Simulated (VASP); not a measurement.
Runs of VASP 6.6.1 on SiSO. The cell holds a slab with vacuum, 3 atoms: a = 2.992 Å, b = 2.992 Å, c = 32.000 Å, α = 90.00°, β = 90.00°, γ = 120.00°. The cell was built by a generator and needn't be a form met in nature.

```tsv
task	cell	k mesh	smearing	gap on the mesh (eV)	largest force (eV/Å)
single point	P3m1, 82.71 Å³/atom	12 × 12 × 1	gaussian 0.02 eV	1.25	0.05
relaxation of the atoms	atoms relaxed from: strain along x +0.050, atoms relaxed	12 × 12 × 1	gaussian 0.02 eV	1.27	-
single point	P3m1, 82.71 Å³/atom	9 × 9 × 1	gaussian 0.1 eV	1.25	0.05
single point	strain along x +0.050, atoms relaxed	12 × 12 × 1	gaussian 0.02 eV	1.25	0.05
single point	P3m1, 66.72 Å³/atom	9 × 9 × 1	gaussian 0.1 eV	(a)	13.82
```

Alike in all rows: level PBE+D3(BJ); potentials or basis VASP PAW PBE potentials, release 64 (Si, O, S); no spin polarisation; cutoff (eV) 520.

Task: Estimate the missing entries.

Result: (a) 2.39.

A k mesh can miss the band edges.

Wall times with 3 atoms in the input: PBE+D3(BJ) single point (4 runs), 32 s to 1.8 min each; PBE+D3(BJ) relaxation, 6.9 min. They ran on one MPI rank of Intel Xeon 6975P-C (Granite Rapids). The times give a sense of scale, and aren't a controlled comparison. The hosts were shared with other jobs.
